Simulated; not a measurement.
All numbers below come from DFT PBE, scalar-relativistic, plane waves, PAW. All cells share a 420 eV cutoff and Γ-centred k meshes spaced at most about 0.3 Å⁻¹ (about 0.25 or finer for metals, 2π included). No spin polarisation in the final relaxations.

These are static total energies at zero pressure.

Two forms of Tl2SiI2 were relaxed alike.

A.

```cif
data_structure
_symmetry_space_group_name_H-M 'P6/mmm'
_symmetry_Int_Tables_number 191
_cell_length_a 5.8464
_cell_length_b 5.8464
_cell_length_c 6.6974
_cell_angle_alpha 90.000
_cell_angle_beta 90.000
_cell_angle_gamma 120.000
_cell_volume 198.25
loop_
_atom_site_label
_atom_site_type_symbol
_atom_site_symmetry_multiplicity
_atom_site_Wyckoff_symbol
_atom_site_fract_x
_atom_site_fract_y
_atom_site_fract_z
_atom_site_occupancy
Tl1 Tl 2 d 0.33333 0.66667 0.50000 1
Si1 Si 1 a 0.00000 0.00000 0.00000 1
I1 I 2 c 0.33333 0.66667 0.00000 1
```

B.

```cif
data_structure
_symmetry_space_group_name_H-M 'I4/mmm'
_symmetry_Int_Tables_number 139
_cell_length_a 4.2756
_cell_length_b 4.2756
_cell_length_c 19.3142
_cell_angle_alpha 90.000
_cell_angle_beta 90.000
_cell_angle_gamma 90.000
_cell_volume 353.08
loop_
_atom_site_label
_atom_site_type_symbol
_atom_site_symmetry_multiplicity
_atom_site_Wyckoff_symbol
_atom_site_fract_x
_atom_site_fract_y
_atom_site_fract_z
_atom_site_occupancy
Tl1 Tl 4 d 0.00000 0.50000 0.25000 1
Si1 Si 2 a 0.00000 0.00000 0.00000 1
I1 I 4 e 0.00000 0.00000 0.40729 1
```

Task: Which is lower in energy, and by how much?

Result: B is lower, by 76 meV/atom. A has space group P6/mmm (No. 191), 39.6 Å³/atom and no gap on its mesh; B has space group I4/mmm (No. 139), 35.3 Å³/atom and no gap. Counting I or Si atoms around Tl (for each partner element, those within 1.25 times its shortest distance or 1.15 times the sum of covalent radii, where it is the nearest in units of that sum or under 1.3; the shortest distance is added where it is long for a bond), A has Tl 2 and B has Tl 4 from 3.7 Å. The denser one is the lower, and pressure would at first widen the difference. Even the lower one lies +0.36 eV/atom against the reference forms of the elements (uncorrected), so neither is stable at this level. In A, around Tl lie 2 I at 3.35 Å and 3 Tl at 3.38 Å; Si has 6 I at 3.38 Å; I has 2 Tl at 3.35 Å, 3 I at 3.38 Å and 3 Si at 3.38 Å. In B, Tl is surrounded by 4 Tl at 3.02 Å and 4 I at 3.71 Å; Si is surrounded by 8 I at 3.51 Å and 4 Si at 4.28 Å (long contacts); I is surrounded by 4 Si at 3.51 Å, 1 I at 3.58 Å, 4 Tl at 3.71 Å and 4 I at 4.28 Å. Both come from invented guesses. A third cell relaxed alike, in I4/mmm, lies 0.32 eV/atom below the lower of the two.

Spin–orbit coupling, which can matter for I and Tl, is left out. Cells relaxed within their symmetry can be saddle points.

Time and hardware: 3 of the runs behind this (PBE cell relaxation; inputs of 5 atoms) needed 79 s to 12 min of wall time each, on one thread of Arm Neoverse V1. Launch command: `dft run input.yaml --threads 1 --pin off --max-ram 2560MiB --backend cpu --events-out ev --progress --plain --runs-dir out`. The hosts were shared, so the times are rough. The program was a development build.
